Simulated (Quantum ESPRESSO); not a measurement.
# TePb (Fm-3m): phonons against volume

Which modes of TePb drive its thermal expansion?

Program: Quantum ESPRESSO 7.5. Level of theory: DFT LDA, scalar-relativistic, plane waves, GBRV ultrasoft pseudopotentials. Results are calculated unless marked as measured.

### 1. The starting structure

Symmetry: Fm-3m, No. 225, cubic system. The conventional cell has a = 6.462 Å, b = 6.462 Å, c = 6.462 Å, α = 90.00°, β = 90.00°, γ = 90.00°. Nearest to Te lie 6 Pb at 3.23 Å. Nearest to Pb lie 6 Te at 3.23 Å. Farther neighbours and most contacts between anions are not listed.

### 2. A first coarse run

A cheap single point shows whether the cell is a metal or an insulator and how far it is from rest; that sets the k-mesh and the occupations of what follows.

Contents of probe.in:

```
&control
   calculation = 'scf'
   prefix = 'x'
   outdir = './tmp'
   pseudo_dir = './pseudo'
   tprnfor = .true.
   tstress = .true.
   verbosity = 'high'
/
&system
   ibrav = 0
   nat = 2
   ntyp = 2
   ecutwfc = 30.0
   ecutrho = 180.0
   occupations = 'smearing'
   smearing = 'gaussian'
   degauss = 0.01
/
&electrons
   conv_thr = 1.0d-07
   mixing_beta = 0.7
   electron_maxstep = 100
/
ATOMIC_SPECIES
 Te    127.6000  Te.upf
 Pb    207.2000  Pb.upf
CELL_PARAMETERS angstrom
     0.000000000    3.231000000    3.231000000
     3.231000000    0.000000000    3.231000000
     3.231000000    3.231000000    0.000000000
ATOMIC_POSITIONS crystal
 Te     0.500000000   0.500000000   0.500000000
 Pb     0.000000000   0.000000000   0.000000000
K_POINTS automatic
 6 6 6 0 0 0
```

Launch:

```sh
$ OMP_NUM_THREADS=1 mpirun -n 8 pw.x -nk 8 -in probe.in > probe.out
```

What it wrote:

```text
Program PWSCF v.7.5

     This program is part of the open-source Quantum ESPRESSO suite
     for quantum simulation of materials; please cite
         "P. Giannozzi et al., J. Phys.:Condens. Matter 21 395502 (2009);
         "P. Giannozzi et al., J. Phys.:Condens. Matter 29 465901 (2017);
         "P. Giannozzi et al., J. Chem. Phys. 152 154105 (2020);
     in publications or presentations arising from this work. More details at

     Message from routine setup:
     using ibrav=0 with symmetry is DISCOURAGED, use correct ibrav instead

     G-vector sticks info
     --------------------
     sticks:   dense  smooth     PW     G-vecs:    dense   smooth      PW
     Sum         925     613    199                18499    10081    1807

     Using Slab Decomposition

     bravais-lattice index     =            0
     lattice parameter (alat)  =       8.6348  a.u.
     unit-cell volume          =     455.2369 (a.u.)^3
     number of atoms/cell      =            2
     number of atomic types    =            2
     number of electrons       =        20.00
     number of Kohn-Sham states=           14
     kinetic-energy cutoff     =      30.0000  Ry
     charge density cutoff     =     180.0000  Ry
     scf convergence threshold =      1.0E-07
     mixing beta               =       0.7000
     number of iterations used =            8  plain     mixing
     Exchange-correlation= SLA  PZ   NOGX NOGC
                           (   1   1   0   0   0   0   0)

     celldm(1)=   8.634771  celldm(2)=   0.000000  celldm(3)=   0.000000
     celldm(4)=   0.000000  celldm(5)=   0.000000  celldm(6)=   0.000000

     crystal axes: (cart. coord. in units of alat)
               a(1) = (   0.000000   0.707107   0.707107 )
               a(2) = (   0.707107   0.000000   0.707107 )
               a(3) = (   0.707107   0.707107   0.000000 )

     reciprocal axes: (cart. coord. in units 2 pi/alat)
               b(1) = ( -0.707107  0.707107  0.707107 )
               b(2) = (  0.707107 -0.707107  0.707107 )
               b(3) = (  0.707107  0.707107 -0.707107 )

     PseudoPot. # 1 for Te read from file:
     ./pseudo/Te.upf
     Pseudo is Ultrasoft + core correction, Zval =  6.0
     Using radial grid of  891 points,  5 beta functions with:
                l(1) =   0
                l(2) =   0
                l(3) =   1
                l(4) =   1
                l(5) =   2
     Q(r) pseudized with  6 coefficients,  rinner =    1.800   1.800   1.800
                                                       1.800   1.800

     PseudoPot. # 2 for Pb read from file:
     ./pseudo/Pb.upf
     Pseudo is Ultrasoft + core correction, Zval = 14.0
     Using radial grid of  899 points,  6 beta functions with:
                l(1) =   0
                l(2) =   0
                l(3) =   1
                l(4) =   1
                l(5) =   2
                l(6) =   2
     Q(r) pseudized with  6 coefficients,  rinner =    1.000   1.000   1.000
                                                       1.000   1.000

     atomic species   valence    mass     pseudopotential
     Te                6.00   127.60000     Te( 1.00)
     Pb               14.00   207.20000     Pb( 1.00)

     48 Sym. Ops., with inversion, found

                                    s                        frac. trans.

      isym =  1     identity

 cryst.   s( 1) = (     1          0          0      )
                  (     0          1          0      )
                  (     0          0          1      )

 cart.    s( 1) = (  1.0000000 -0.0000000  0.0000000 )
                  ( -0.0000000  1.0000000  0.0000000 )
                  ( -0.0000000  0.0000000  1.0000000 )

      isym =  2     180 deg rotation - cart. axis [0,0,1]

 cryst.   s( 2) = (     0          1         -1      )
                  (     1          0         -1      )
                  (     0          0         -1      )

 cart.    s( 2) = ( -1.0000000  0.0000000  0.0000000 )
                  (  0.0000000 -1.0000000  0.0000000 )
                  (  0.0000000 -0.0000000  1.0000000 )

      isym =  3     180 deg rotation - cart. axis [0,1,0]

 cryst.   s( 3) = (     0         -1          1      )
                  (     0         -1          0      )
                  (     1         -1          0      )

 cart.    s( 3) = ( -1.0000000 -0.0000000 -0.0000000 )
                  (  0.0000000  1.0000000 -0.0000000 )
                  (  0.0000000  0.0000000 -1.0000000 )

      isym =  4     180 deg rotation - cart. axis [1,0,0]

 cryst.   s( 4) = (    -1          0          0      )
                  (    -1          0          1      )
                  (    -1          1          0      )

 cart.    s( 4) = (  1.0000000  0.0000000 -0.0000000 )
                  ( -0.0000000 -1.0000000 -0.0000000 )
                  ( -0.0000000 -0.0000000 -1.0000000 )

      isym =  5     180 deg rotation - cart. axis [1,1,0]

 cryst.   s( 5) = (    -1          0          1      )
[...]
cart.    s( 5) = ( -0.0000000  1.0000000 -0.0000000 )
[...]
isym =  6     180 deg rotation - cart. axis [1,-1,0]

 cryst.   s( 6) = (     0         -1          0      )
[...]
cart.    s( 6) = (  0.0000000 -1.0000000 -0.0000000 )
[...]
isym =  7      90 deg rotation - cart. axis [0,0,-1]

 cryst.   s( 7) = (     0          1          0      )
[...]
cart.    s( 7) = (  0.0000000  1.0000000  0.0000000 )
[...]
isym =  8      90 deg rotation - cart. axis [0,0,1]

 cryst.   s( 8) = (     1          0         -1      )
[...]
cart.    s( 8) = ( -0.0000000 -1.0000000  0.0000000 )
[...]
isym =  9     180 deg rotation - cart. axis [1,0,1]

 cryst.   s( 9) = (    -1          1          0      )
[...]
cart.    s( 9) = (  0.0000000  0.0000000  1.0000000 )
[...]
isym = 10     180 deg rotation - cart. axis [-1,0,1]

 cryst.   s(10) = (     0          0         -1      )
[...]
cart.    s(10) = ( -0.0000000  0.0000000 -1.0000000 )
[...]
isym = 11      90 deg rotation - cart. axis [0,1,0]

 cryst.   s(11) = (     0          0          1      )
[...]
cart.    s(11) = ( -0.0000000 -0.0000000  1.0000000 )
[...]
isym = 12      90 deg rotation - cart. axis [0,-1,0]

 cryst.   s(12) = (     1         -1          0      )
[...]
cart.    s(12) = (  0.0000000 -0.0000000 -1.0000000 )
[...]
5.3573   6.7863   8.7921  11.2889  11.2890  11.7413

     occupation numbers
     1.0000   1.0000   1.0000   1.0000   1.0000   1.0000   1.0000   1.0000
     1.0000   1.0000   0.0000   0.0000   0.0000   0.0000

          k = 0.3536 0.1179-0.1179 (  1269 PWs)   bands (ev):

    -9.5200  -9.4978  -9.4867  -9.4728  -9.4701  -4.1423  -0.2645   5.1938
     5.2582   5.9098   9.2638  10.5080  10.6432  11.9852

     occupation numbers
     1.0000   1.0000   1.0000   1.0000   1.0000   1.0000   1.0000   1.0000
     1.0000   1.0000   0.0000   0.0000   0.0000   0.0000

          k =-0.2357-0.4714 0.4714 (  1258 PWs)   bands (ev):

    -9.5232  -9.5049  -9.4814  -9.4703  -9.4653  -3.4893  -1.2743   4.7870
     5.4804   5.8206   9.2342   9.5099  10.3185  13.4398

     occupation numbers
     1.0000   1.0000   1.0000   1.0000   1.0000   1.0000   1.0000   1.0000
     1.0000   1.0000   0.0000   0.0000   0.0000   0.0000

          k =-0.1179-0.3536 0.3536 (  1264 PWs)   bands (ev):

    -9.5158  -9.5087  -9.4797  -9.4706  -9.4699  -3.6732  -1.0697   4.4511
     6.1068   6.5534   8.4982   8.6892  11.0065  13.9829

     occupation numbers
     1.0000   1.0000   1.0000   1.0000   1.0000   1.0000   1.0000   1.0000
     1.0000   1.0000   0.0000   0.0000   0.0000   0.0000

          k = 0.0000-0.2357 0.2357 (  1263 PWs)   bands (ev):

[...]
occupation numbers
[...]
k = 0.4714 0.0000-0.0000 (  1266 PWs)   bands (ev):

[...]
occupation numbers
[...]
k =-0.1179-0.5893 0.5893 (  1260 PWs)   bands (ev):

[...]
occupation numbers
[...]
k =-0.0000-0.4714 0.4714 (  1276 PWs)   bands (ev):

[...]
occupation numbers
[...]
k =-0.7071 0.0000 0.0000 (  1266 PWs)   bands (ev):

    -9.5617  -9.4953  -9.4866  -9.4581  -9.4581  -3.2870  -0.3031   2.6176
[...]
occupation numbers
     1.0000   1.0000   1.0000   1.0000   1.0000   1.0000   1.0000   1.0000
[...]
k =-0.2357-0.4714 0.7071 (  1257 PWs)   bands (ev):

    -9.5313  -9.4991  -9.4848  -9.4691  -9.4654  -3.6159  -0.7740   4.0989
[...]
occupation numbers
     1.0000   1.0000   1.0000   1.0000   1.0000   1.0000   1.0000   1.0000
     1.0000   1.0000   0.0000   0.0000   0.0000   0.0000

          k =-0.1179-0.3536 0.5893 (  1252 PWs)   bands (ev):

    -9.5349  -9.5016  -9.4775  -9.4750  -9.4616  -3.2380  -1.1469   3.8001
     3.9073   6.7173   8.5185  11.5784  11.8853  13.7375

     occupation numbers
     1.0000   1.0000   1.0000   1.0000   1.0000   1.0000   1.0000   1.0000
     1.0000   1.0000   0.0000   0.0000   0.0000   0.0000

          k =-0.7071 0.2357 0.0000 (  1256 PWs)   bands (ev):

    -9.5485  -9.4949  -9.4864  -9.4678  -9.4581  -3.1731  -0.8180   2.9530
     3.7786   5.8606   9.8524  11.3980  13.0229  13.1334

     occupation numbers
     1.0000   1.0000   1.0000   1.0000   1.0000   1.0000   1.0000   1.0000
     1.0000   1.0000   0.0000   0.0000   0.0000   0.0000

     the Fermi energy is     7.4219 ev

!    total energy              =    -190.62256719 Ry
     estimated scf accuracy    <          4.2E-09 Ry
     smearing contrib. (-TS)   =      -0.00000110 Ry
     internal energy E=F+TS    =    -190.62256609 Ry

     The total energy is F=E-TS. E is the sum of the following terms:
     one-electron contribution =     -46.12588089 Ry
     hartree contribution      =      35.11609280 Ry
     xc contribution           =     -77.51456789 Ry
     ewald contribution        =    -102.09821011 Ry

     convergence has been achieved in   7 iterations

     negative rho (up, down):  1.699E-02 0.000E+00

     Forces acting on atoms (cartesian axes, Ry/au):

     atom    1 type  1   force =    -0.00000000   -0.00000000    0.00000000
     atom    2 type  2   force =     0.00000000    0.00000000   -0.00000000
     The non-local contrib.  to forces
     atom    1 type  1   force =     0.00000000   -0.00000000   -0.00000000
     atom    2 type  2   force =    -0.00000000   -0.00000000    0.00000000
     The ionic contribution  to forces
     atom    1 type  1   force =    -0.00000000    0.00000000   -0.00000000
     atom    2 type  2   force =    -0.00000000   -0.00000000   -0.00000000
     The local contribution  to forces
     atom    1 type  1   force =     0.00000000    0.00000000   -0.00000000
     atom    2 type  2   force =    -0.00000000    0.00000000   -0.00000000
     The core correction contribution to forces
     atom    1 type  1   force =     0.00000000   -0.00000000    0.00000000
     atom    2 type  2   force =    -0.00000000   -0.00000000    0.00000000
     The Hubbard contrib.    to forces
     atom    1 type  1   force =     0.00000000    0.00000000    0.00000000
     atom    2 type  2   force =     0.00000000    0.00000000    0.00000000
     The SCF correction term to forces
     atom    1 type  1   force =     0.00000000   -0.00000000   -0.00000000
     atom    2 type  2   force =    -0.00000000   -0.00000000   -0.00000000

     Total force =     0.000000     Total SCF correction =     0.000000

     Computing stress (Cartesian axis) and pressure

     negative rho (up, down):  1.699E-02 0.000E+00
          total   stress  (Ry/bohr**3)                   (kbar)     P=      -18.59
  -0.00012635   0.00000000   0.00000000          -18.59        0.00        0.00
   0.00000000  -0.00012635   0.00000000            0.00      -18.59        0.00
   0.00000000   0.00000000  -0.00012635            0.00        0.00      -18.59

     kinetic stress (kbar)   6586.72     -0.00     -0.00
                               -0.00   6586.72     -0.00
                               -0.00     -0.00   6586.72

     local   stress (kbar)   3730.29     -0.00      0.00
                               -0.00   3730.29      0.00
                                0.00      0.00   3730.29

     nonloc. stress (kbar)    421.46      0.00      0.00
                                0.00    421.46      0.00
                                0.00      0.00    421.46

     hartree stress (kbar)   3782.47     -0.00      0.00
                               -0.00   3782.47     -0.00
                                0.00     -0.00   3782.47

     exc-cor stress (kbar)  15530.11      0.00      0.00
                                0.00  15530.11      0.00
                                0.00      0.00  15530.11

     corecor stress (kbar) -19072.31     -0.00     -0.00
                               -0.00 -19072.31     -0.00
                               -0.00     -0.00 -19072.31

     ewald   stress (kbar) -10997.33      0.00      0.00
                                0.00 -10997.33      0.00
                                0.00      0.00 -10997.33

     hubbard stress (kbar)      0.00      0.00      0.00
                                0.00      0.00      0.00
                                0.00      0.00      0.00

     DFT-D   stress (kbar)      0.00      0.00      0.00
[...]
XDM     stress (kbar)      0.00      0.00      0.00
[...]
dft-nl  stress (kbar)      0.00      0.00      0.00
                                0.00      0.00      0.00
                                0.00      0.00      0.00

     TS-vdW  stress (kbar)      0.00      0.00      0.00
                                0.00      0.00      0.00
                                0.00      0.00      0.00

     MDB     stress (kbar)      0.00      0.00      0.00
                                0.00      0.00      0.00
                                0.00      0.00      0.00

     3D-RISM stress (kbar)      0.00      0.00      0.00
                                0.00      0.00      0.00
                                0.00      0.00      0.00

     Writing all to output data dir ./tmp/x.save/ :
     XML data file, charge density, pseudopotentials, collected wavefunctions

   JOB DONE.
```

Run time: 2.5 s. Hardware: 8 MPI ranks of Arm Neoverse N1, shared host; 19 s of CPU time.

This step gave:

* volume per atom: 33.73 Å³
* pressure: -1.859 GPa
* gap on the k-mesh: 0.6236 eV

The start is under -1.9 GPa at this level and looks like an insulator or semiconductor on this mesh.

(Part 1 of 8 ends here.)

[Logs are printed without paths, hosts, clocks, repeated set-up lines and the standing remarks that a program may print on its own settings, such as how far it seeks lower states.]

[Hosts, paths, dates, database ids (printed as entryN), source tags and the programs' standing remarks are cut or masked in the printed files.]

[A step with changed settings may run another functional than the one named; its input shows which.]

[Of the runs on displaced cells, only some may be shown.]
